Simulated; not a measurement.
Notes on TaAs₂

```yaml
crystal:
  lattice:
    - [0.00000, 3.45384, 0.00000]
    - [4.76377, -1.72692, 0.00000]
    - [-0.86760, 1.72692, -6.90895]
  atoms:
    - { symbol: Ta, position: [0.15740, 0.11830, 0.80350] }
    - { symbol: Ta, position: [0.84260, 0.88170, 0.19650] }
    - { symbol: As, position: [0.40590, 0.70340, 0.89160] }
    - { symbol: As, position: [0.59410, 0.29660, 0.10840] }
    - { symbol: As, position: [0.86000, 0.24800, 0.52800] }
    - { symbol: As, position: [0.14000, 0.75200, 0.47200] }
```

Method: PBE, no spin polarisation; PAW, plane waves to 420 eV, 6×6×6 Γ-centred mesh, fermi-dirac occupations (width 0.1 eV), atoms fixed.

Formation energy: -0.46 eV an atom against the elements' usual phases (free molecules for gases, crystals otherwise, with no correction for O₂ or N₂), so it is bound against them; other compounds may still compete. Relaxing would lower it.
Forces: The largest is on As3 (and as large on other atoms): 0.26 eV/Å, components (0.14, 0.00, -0.22). It makes 78° with the line to a nearest neighbour, Ta1 at 2.75 Å.
Electronic structure: It is a metal, with about 0.32 states/eV a cell as the mean within 0.25 eV of the Fermi level, mostly Ta d (58 %) and As p (37 %).
Contacts: As–As at 2.48 Å: least valence density 0.53 e/Å³ and ELF 0.74 there. Ta–As at 2.71 Å: least valence density 0.39 e/Å³ and ELF 0.41 there. Ta–Ta at 3.09 Å: least valence density 0.25 e/Å³ and ELF 0.37 there. Both are smooth PAW fields, read partly inside the augmentation spheres.
Stress: The pressure is -4.7 GPa (compression positive), so with the atoms held at these fractions the cell would first shrink. The principal stresses -5.8, -4.1, -4.0 GPa differ, so its shape would change too.
Charges: Bader charges in e: Ta +1.27, As -0.79 to -0.48. In the mean Ta gives up most and As takes most.

Origin: a known structure type with other elements, at an estimated volume, so it need not be a known compound. Caveats: the k mesh is coarse if the cell is a metal.

Run time: the run behind this (6 atoms in its input) needed 74 s of wall time on one thread (processor not recorded). The program was a development build.
